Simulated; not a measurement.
The elements of this relaxed trial crystal are hidden behind letters.

```
lattice vectors (Å)
   3.9566    0.0000    0.0000
   0.0000    3.9566    0.0000
   0.0000    0.0000    5.0934
fractional positions
X 0.0000 0.0000 0.0000
Z 0.0000 0.0000 0.5000
Z 0.5000 0.5000 0.0000
```

Computed with an electronic-structure code, DFT PBE, scalar-relativistic, plane waves, PAW. Plane waves to 420 eV, a 12×12×10 mesh through Γ for the 3-atom cell and 0.10 eV Gaussian smearing; collinear spin.

```
Space group                                 : P4/mmm (No. 123)
Conventional cell                           : a = 3.957 Å, c = 5.093 Å
Volume per atom                             : 26.58 Å³
Density                                     : 4.33 g/cm³
Formation energy                            : −0.80 eV/atom
Gap on the 12×12×10 mesh of the 3-atom cell : 0 eV (a metal)
Net moment per atom                         : 0.66 μB
```

Energies are uncorrected and count from the elements' standard states at the same level.

**Question.** X is a d-block element of period 4 and Z is a p-block element of period 4. Which elements are they?

**Answer.** X = Ti, Z = Br, so the formula is TiBr2. Density times volume gives a mean mass of 4.33 × 26.58/1.6605 = 69.3 u per atom, and this set has 69.2 u. Among the elements that the hints allow, noble gases aside, only these give it. Ti has 2 Br at 2.55 Å and 4 Br at 2.80 Å; Br on its first site is surrounded by 2 Ti at 2.55 Å; around Br on its second site lie 4 Ti at 2.80 Å.

In such compounds of Ti a zero gap at this level may well be an artefact, since no Hubbard U is applied. The magnetic state reached may not be the lowest. A structure relaxed within its symmetry needn't be a true minimum.

Wall times with 3 atoms in the input, where recorded: PBE single point, 9.2 s; PBE cell relaxation (2 runs), 80 s to 3.6 min each. They ran on one thread of Intel Xeon Platinum 8259CL (Skylake/Cascade Lake). Launch command: `dft run input.yaml --threads 1 --pin off --max-ram 2048MiB --backend cpu --events-out ev --progress --plain --runs-dir out`. Each time covers all that its run computed. The hosts were shared with other jobs. The program was a development build.
